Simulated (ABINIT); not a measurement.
Set up this calculation in ABINIT 10.8.3 (patched build), as the native input.

| Item | Value |
| --- | --- |
| Task | single point |
| Functional | PBE |
| Potentials or basis | JTH PAW PBE v2.0 |
| Cutoff | 599 eV |
| k mesh | 7 × 7 × 7 |
| Occupations | fermi-dirac, width 0.05 eV |
| Spin | no spin polarisation |
| Fine-grid cutoff | 1197.3 eV |

The system is TePd.

```
Pd Te
1.0
     0.00000    3.31060    3.31060
     3.31060    0.00000    3.31060
     3.31060    3.31060    0.00000
Pd Te
1 1
Direct
  0.00225 0.99972 0.00133
  0.24334 0.24274 0.26456
```

The cell comes from a database or a generator and needn't be the stable form of this composition.

The cell isn't the ideal one: atoms moved at random, drawn with an rms of 0.05 Å.

These files were run (other wordings do the same):

run.abi

```
# Pseudopotentials
pp_dirpath "./"
pseudos "Pd.GGA_PBE-JTH.xml, Te.GGA_PBE-JTH.xml"

# Structure
acell 8.8474973078 8.8474973078 8.8474973078
rprim
     0.0000000000     0.7071067812     0.7071067812
     0.7071067812     0.0000000000     0.7071067812
     0.7071067812     0.7071067812     0.0000000000
ntypat 2
znucl 46 52
natom 2
typat 1 2
xcart
     0.0034595759     0.0118387019     0.0064920846
     1.6794734736     1.6814399694     1.6092159425 Angstrom
chkprim 0
chksymtnons 0
tolsym 1.0e-6

# Plane-wave basis
ecut 598.650497 eV
pawecutdg 44.0
pawxcdev 0

# k points
kptopt 1
ngkpt 7 7 7
nshiftk 1
shiftk 0.0 0.0 0.0

# Exchange and correlation
ixc 11

# Bands and occupations
nband 16
occopt 3
tsmear 0.05 eV

# SCF cycle
nstep 100
tolvrs 1.0e-9

# Output
iomode 3
prtwf 0
prtden 0
prteig 0
prtebands 0
enunit 2
```

Potentials or basis: JTH PAW PBE v2.0.

Run with:

```sh
$ abinit run.abi > log 2>&1
```

Results of the run:

```yaml
Pressure: -8.7 GPa
Largest_force: 0.099 eV/Å
Band_gap_on_the_k_mesh: none (metal or under the smearing width)
Valence_electrons_inside_the_program's_atomic_spheres: Pd 16.66; Te 3.00
```

Run time: 5.9 min on 1 thread of Arm Neoverse V2 (shared host), peak memory 0.34 GiB.
